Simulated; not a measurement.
Computed with DFT PBE, scalar-relativistic, plane waves, PAW. All cells share a 420 eV cutoff and Γ-centred k meshes spaced about 0.3 Å⁻¹ or finer (0.25 for metals, 2π included). No spin polarisation.

Relaxed structures of P3C, with energies over the first row. Coordination counts P atoms around C (those within 1.25 times the shortest such distance or 1.15 times the sum of covalent radii, 1.27 where that leaves under three).

| # | form | sites | V (Å³/atom) | coordination | ΔE (meV/atom) |
| --- | --- | --- | --- | --- | --- |
| 1 | R-3m | P 18h; C 6c | 15.4 | C 3 | 0 |
| 2 | C2/m | P 4i, 8j; C 4i | 22.9 | C 2 | 2 |
| 3 | P-3m1 | P 6i; C 2d | 17.0 | C 3 | 49 |

A further structure, relaxed alike:

Space group P2/m (No. 10). a = 4.507 Å, b = 6.308 Å, c = 5.709 Å, α = 90.00°, β = 112.11°, γ = 90.00°
```tsv
atom	site	symmetry	x	y	z
P	2n	m	0.8375	0.5000	0.8028
P	4o	1	0.5403	0.7784	0.8124
C	2m	m	0.1614	0.0000	0.0676
```

Task: Place it among the others.

Result: It is the lowest, 37 meV/atom below row 1, with space group P2/m (No. 10) and 18.8 Å³/atom. Counting P atoms around C, this cell has C 2 and row 1 has C 3. This cell holds P–P chains (shortest 2.18 Å) and C–C pairs (shortest 1.37 Å); row 1 holds P–P units of three or more atoms (shortest 2.30 Å). Around P on a site of symmetry m lie 3 P at 2.18–2.22 Å; P on a site of symmetry 1 has 1 C at 1.88 Å and 2 P at 2.22–2.30 Å; C is surrounded by 1 C at 1.37 Å and 2 P at 1.88 Å.

Even the lowest cell shown lies +0.33 eV/atom against the elements' standard structures at this level. The k mesh leaves some 4 meV/atom of noise in the energy of each metallic cell. Weakly bound directions are ill-defined at this level, which has no dispersion term (P2/m, R-3m, C2/m, P-3m1), and this can change margins and order among such cells. Trial moments fell under 0.15 μB along the way in R-3m and P-3m1; another start might hold them. With atoms moved at random, row 2 and the further cell came back. Row 1 and row 3 had no clear such test and can be saddle points. Some candidate types were left out of the draw beforehand, so a known form may be missing.

Wall times, where recorded: PBE single point (4 runs, 8 atoms), 9.4 to 26 s each on one thread; PBE cell relaxation (4 runs, 8 atoms), 41 to 90 s each on one thread; PBE phonon run, 8.5 min on 3 threads. They ran on Intel Xeon Platinum 8259CL (Skylake/Cascade Lake). Launch command of the longest: `dft run input.yaml --threads 3 --pin off --max-ram 7680MiB --backend cpu --events-out ev --progress --plain --runs-dir out`. This isn't a like-for-like benchmark. The hosts were shared, and the program was a development build.
